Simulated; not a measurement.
Method: PBEsol, scalar-relativistic; collinear spin; PAW, 420 eV, 12×12×12 k-mesh, Gaussian smearing of 0.05 eV; PAW files: the program's generated set soft_2.

A crystal of composition MnXO2, relaxed at this level of theory, gives this pattern between 10° and 80°.

Cu Kα1 powder pattern (kinematic, no thermal factors).
2θ (°) (relative intensity): 13.59 (15), 27.38 (65), 37.03 (24), 37.91 (100), 41.27 (50), 41.59 (7), 43.65 (2), 49.54 (7), 52.97 (45), 56.51 (7), 60.65 (27), 64.86 (2), 66.15 (22), 67.89 (2), 73.01 (22), 78.31 (2), 78.85 (10), 78.97 (8)

Task: Which lattice and cell does the pattern come from?

Result: Trigonal, space group R-3m (No. 166), a = 2.823 Å, b = 2.823 Å, c = 19.525 Å, α = 90.00°, β = 90.00°, γ = 120.00°. The line positions fix the lattice at most, not the space group, and lines under 1 % of the strongest aren't listed; this is the group of the computed cell.

The calculation on MnXO2, where X is one element, gave:

```yaml
Band_gap: zero (metallic)
Density_of_states_at_the_Fermi_level: 0.48 states/(eV·atom)
Magnetic_state: ferromagnetic (the only order tried)
Site_spin_moments: Mn 1.99 μB
Spin_moment_of_the_cell: 2.24 μB
Formation_energy_from_the_elements_0_K_uncorrected: -1.13 eV/atom
```

Sites: X on 3a, Mn on 3b, O on 6c.

Task: Which element is X?
A. In
B. Cd
C. Rh
D. Ag

Result: D. X is Ag, so the compound is MnAgO2.

The start was a prototype's sites filled with these elements, not a measured cell.

The run wasn't fully tested for a lower electronic state. Site moments are of spin, integrated over atomic spheres. Compounds of this kind are often insulators, Mott or charge-transfer ones with an open 3d shell, so the metal found may come from the functional, which lacks a U or exact exchange, or from the structure. Only parallel moments were tried, so the real magnetic order may be another.

Time and hardware: the run behind this (4 atoms in its input, 2 SCF iterations) took 48 s on 4 threads (processor not recorded). The program was a development build.
